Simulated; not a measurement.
**What relativity does to HfH2**

```
CELL_PARAMETERS angstrom
-1.74116 1.74116 2.16590
1.74116 -1.74116 2.16590
1.74116 1.74116 -2.16590
ATOMIC_POSITIONS crystal
Hf 0.00000 0.00000 0.00000
H 0.75000 0.25000 0.50000
H 0.25000 0.75000 0.50000
```

The cell comes from a relaxation on PAW files under the same functional, begun from a database entry that needn't be the ground state.

All-electron LAPW under PBE, with a Γ-centred 10×10×10 k mesh, Fermi–Dirac smearing of 0.02 eV, no spin polarisation. The basis error target is 0.5 meV/atom. The same cell is solved at each level of relativity (Schrödinger's equation, the scalar-relativistic one, Dirac's), and each level may then relax the cell.

The elements are taken as H H2 gas, Hf hcp, each relaxed on PAW files under the same functional and computed by the same method as the compound; zero-point and thermal terms are left out. Formation energies keep the scalar-relativistic cells of compound and elements, so at the other levels neither side is at rest.

```
                   level  P at the cell (GPa)  gap (eV)  ΔE(formation) at the fixed cells (eV/atom)  relaxed V (Å³/atom)
     scalar-relativistic                 0.02      0.00                                      -0.472                 8.75
        non-relativistic                    ?      0.00                                      -0.587                 9.30
with spin–orbit coupling                    ?      0.00                                      -0.475                    –
```

(1) What belongs in the row "non-relativistic", column "P at the cell (GPa)"?

(2) Fill in "P at the cell (GPa)" for the row "with spin–orbit coupling".

(3) Does scalar relativity shrink or swell this crystal?

## Answers

(1) 9.10.

(2) -0.20.

(3) It shrinks it by 5.9 % in volume against the non-relativistic cell.

Run times: 5 timed runs behind this (inputs of 3 atoms) took 33 s to 4.4 min of wall time each (median 38 s), on one thread of Arm Neoverse V1. Launch command: `dft run input.yaml --threads 1 --pin off --max-ram 3072MiB --backend cpu --events-out ev --progress --plain --runs-dir out`. The hosts were shared with other jobs. The program was a development build.
